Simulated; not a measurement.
## Structures of InW3: which is lowest?

Plane-wave DFT with scalar-relativistic PAW potentials, cutoff 420 eV, Γ-centred meshes chosen by cell and gap, Gaussian smearing with energies taken to zero width. Every cell was relaxed (cell and atoms) in a run of its own, within the symmetry of its start. Functional: PBE.

Relaxed structures (starts from databases or built by putting these elements on another compound's sites):
A. P6_3/mmc, 8 atoms in the computed cell, a = 4.612 Å, c = 7.949 Å; sites (symmetry × multiplicity) In -6m2 × 2, W -6m2 × 2 + 3m. × 4; start: built
B. I4/mmm, 4 atoms in the computed cell, a = 4.055 Å, c = 8.316 Å; sites (symmetry × multiplicity) In 4/mmm × 2, W -4m2 × 4 + 4/mmm × 2; start: built
C. Pm-3m, 4 atoms in the computed cell, a = 4.084 Å; sites (symmetry × multiplicity) In m-3m × 1, W 4/mm.m × 3; start: built

Question: Rank them by energy. Could pressure change the order?

Answer:
```csv
structure,group,E − E(lowest) (meV/atom),V (Å³/atom),gap on mesh (eV)
C,Pm-3m,0.0,17.03,0.00
B,I4/mmm,6.5,17.09,0.00
A,P6_3/mmc,571,18.30,0.00
```

C is lowest, 6 meV/atom under B. The lowest is also the densest of these, so pressure wouldn't bring one of the others in at first order. Other structures may lie lower than all of these, and vibrations aren't counted.

Spin-orbit coupling is left out, which matters for the bands of heavy elements.

Time and hardware: 3 timed runs behind this (PBE cell relaxation; inputs of 4 to 8 atoms) took 37 s to 3.3 min of wall time each, on one thread of Intel Xeon 6975P-C (Granite Rapids) or Intel Xeon Platinum 8375C (Ice Lake). Launch command: `dft run input.yaml --threads 1 --pin off --max-ram 2560MiB --backend cpu --events-out ev --progress --plain --runs-dir out`. The hosts were shared, so the times are rough. The program was a development build.
